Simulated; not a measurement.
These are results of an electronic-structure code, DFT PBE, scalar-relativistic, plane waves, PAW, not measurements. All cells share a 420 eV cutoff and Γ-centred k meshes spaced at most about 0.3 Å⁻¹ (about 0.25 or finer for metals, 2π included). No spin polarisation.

All energies are static (0 K, no zero-point motion).

Compare these two cells of MgCd5O6, each relaxed at this level.

A.

```
CELL_PARAMETERS angstrom
3.32879 0.00000 0.00000
0.00000 3.32879 0.00000
0.00000 0.00000 14.10653
ATOMIC_POSITIONS crystal
Mg 0.50000 0.50000 0.50000
Cd 0.00000 0.00000 0.66034
Cd 0.50000 0.50000 0.82769
Cd 0.00000 0.00000 0.00000
Cd 0.50000 0.50000 0.17231
Cd 0.00000 0.00000 0.33966
O 0.00000 0.00000 0.82924
O 0.50000 0.50000 0.00000
O 0.00000 0.00000 0.17076
O 0.50000 0.50000 0.34748
O 0.00000 0.00000 0.50000
O 0.50000 0.50000 0.65252
```

B.

```
CELL_PARAMETERS angstrom
3.29999 0.00000 0.00000
0.00000 4.70453 0.00000
0.00000 0.00000 10.02560
ATOMIC_POSITIONS crystal
Mg 0.50000 0.50000 0.50000
Cd 0.00000 0.00000 0.00000
Cd 0.50000 0.50000 0.17325
Cd 0.00000 0.00000 0.33816
Cd 0.00000 0.00000 0.66183
Cd 0.50000 0.50000 0.82676
O 0.00000 0.50000 0.00000
O 0.50000 0.00000 0.16858
O 0.00000 0.50000 0.35350
O 0.50000 0.00000 0.50000
O 0.00000 0.50000 0.64650
O 0.50000 0.00000 0.83142
```

Question: Which arrangement of the elements on these sites is preferred, and by what margin?

Answer: B is lower, by 6 meV/atom. The two share one framework of sites and differ in which element sits where. A has Mg and Cd ordered on rock salt sites, space group P4/mmm (No. 123), 13.0 Å³/atom and no gap on its mesh; B has Mg and Cd ordered on rock salt sites, space group Pmmm (No. 47), 13.0 Å³/atom and no gap. Counting O atoms around Cd and Mg (those within 1.25 times the shortest such distance or 1.15 times the sum of covalent radii; a plus sign parts nearer from farther groups), A has Mg 2+4, Cd 6 and B has Mg 6, Cd 6. Both come from invented guesses. The lowest form computed isn't among them: it has Mg and Cd ordered on rock salt sites, space group P-3m1 (No. 164), 12.9 Å³/atom and lies 10 meV/atom below the best shown.

The k mesh leaves some 4 meV/atom of noise in the energy of each metallic cell. The zero gap of P4/mmm, Pmmm may come from the functional, which often closes small gaps. Cells relaxed within their symmetry can be saddle points.
